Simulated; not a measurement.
All numbers below come from DFT PBE, scalar-relativistic, plane waves, PAW. Several structures of Ga5N were relaxed, and the powder pattern of one of them was computed from 10° to 70° in 2θ (λ = 1.5406 Å; lines under 1 % are left out).

Cu Kα1 powder pattern (kinematic, no thermal factors).
```json
{"2θ (°)": "33.91", "relative intensity": "60"}
{"2θ (°)": "34.72", "relative intensity": "12"}
{"2θ (°)": "36.61", "relative intensity": "51"}
{"2θ (°)": "37.03", "relative intensity": "82"}
{"2θ (°)": "40.64", "relative intensity": "100"}
{"2θ (°)": "45.29", "relative intensity": "13"}
{"2θ (°)": "50.76", "relative intensity": "35"}
{"2θ (°)": "56.93", "relative intensity": "3"}
{"2θ (°)": "60.69", "relative intensity": "39"}
{"2θ (°)": "63.70", "relative intensity": "15"}
```

**Question.** Which structure gives it?
A.

Space group F-43m (No. 216). a = 8.275 Å, b = 8.275 Å, c = 8.275 Å, α = 90.00°, β = 90.00°, γ = 90.00°
```csv
atom,site,symmetry,x,y,z
Ga,16e,.3m,0.8630,0.3630,0.1370
Ga,4a,-43m,0.0000,0.0000,0.0000
N,4b,-43m,0.5000,0.0000,0.0000
```

B.

Space group P-6m2 (No. 187). a = 3.050 Å, b = 3.050 Å, c = 12.262 Å, α = 90.00°, β = 90.00°, γ = 120.00°
| atom | site | symmetry | x | y | z |
| --- | --- | --- | --- | --- | --- |
| Ga | 2g | 3m. | 0.0000 | 0.0000 | 0.8937 |
| Ga | 2i | 3m. | 0.6667 | 0.3333 | 0.6996 |
| Ga | 1b | -6m2 | 0.0000 | 0.0000 | 0.5000 |
| N | 1e | -6m2 | 0.6667 | 0.3333 | 0.0000 |

C.

Space group P6/mmm (No. 191). a = 5.080 Å, b = 5.080 Å, c = 5.268 Å, α = 90.00°, β = 90.00°, γ = 120.00°
| atom | site | symmetry | x | y | z |
| --- | --- | --- | --- | --- | --- |
| Ga | 2c | -6m2 | 0.3333 | 0.6667 | 0.0000 |
| Ga | 3g | mmm | 0.5000 | 0.0000 | 0.5000 |
| N | 1a | 6/mmm | 0.0000 | 0.0000 | 0.0000 |

D.

Space group P-62m (No. 189). a = 6.502 Å, b = 6.502 Å, c = 2.822 Å, α = 90.00°, β = 90.00°, γ = 120.00°
```
atom  site  symmetry       x       y       z
  Ga    3f       m2m  0.7424  0.7424  0.0000
  Ga    2d      -6.. 0.3333  0.6667  0.5000
   N    1b      -62m  0.0000  0.0000  0.5000
```

**Answer.** B. Its strongest line, at 2θ = 40.64°, has d = λ/(2 sin θ) = 2.218 Å and is the (1 0 3) reflection of the conventional P-6m2 cell with a = 3.050 Å, c = 12.262 Å. The others have their strongest lines at 36.0° (A); 44.6° (C); 42.4° (D).

The cells needn't be stable.
